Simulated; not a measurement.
The cell below derives from a database structure.

Input and command of a plane-wave DFT calculation:

```yaml
crystal:
  lattice:
    - [-1.5814532552, 1.5814532552, 2.1575440313]
    - [1.5814532552, -1.5814532552, 2.1575440313]
    - [1.5814532552, 1.5814532552, -2.1575440313]
  atoms:
    - { symbol: Ti, position: [0.0, 0.0, 0.0] }
    - { symbol: H, position: [0.75, 0.25, 0.5] }
    - { symbol: H, position: [0.25, 0.75, 0.5] }
basis:
  ecutwfc: 420
kpoints:
  mp_grid: { grid: [20, 20, 20] }
hamiltonian:
  xc: pbe
scf:
  occupations: { method: gaussian, width: 0.1 }
output:
  forces: true
  stress: true
  eigenvalues: true
relax:
  adjacent_minimum: "off"
  f_tol: 0.01
  max_steps: 80
  cell: { stress_tol: 0.05 }
```

```bash
dft run input.yaml --threads 1 --pin off --max-ram 2560MiB --backend cpu --events-out ev --progress --plain --runs-dir out
```

Processor: Intel(R) Xeon(R) Platinum 8259CL CPU @ 2.50GHz (Skylake/Cascade Lake), 1 thread, on a host shared with other jobs.

Task: Estimate time, memory and problem size.

Result: About 83 s, peak memory 0.52 GiB. It solves 11 bands at 641 k points (after reduction by symmetry) with about 411 plane waves (on the last cell), in 39 SCF iterations over 8 ionic steps.
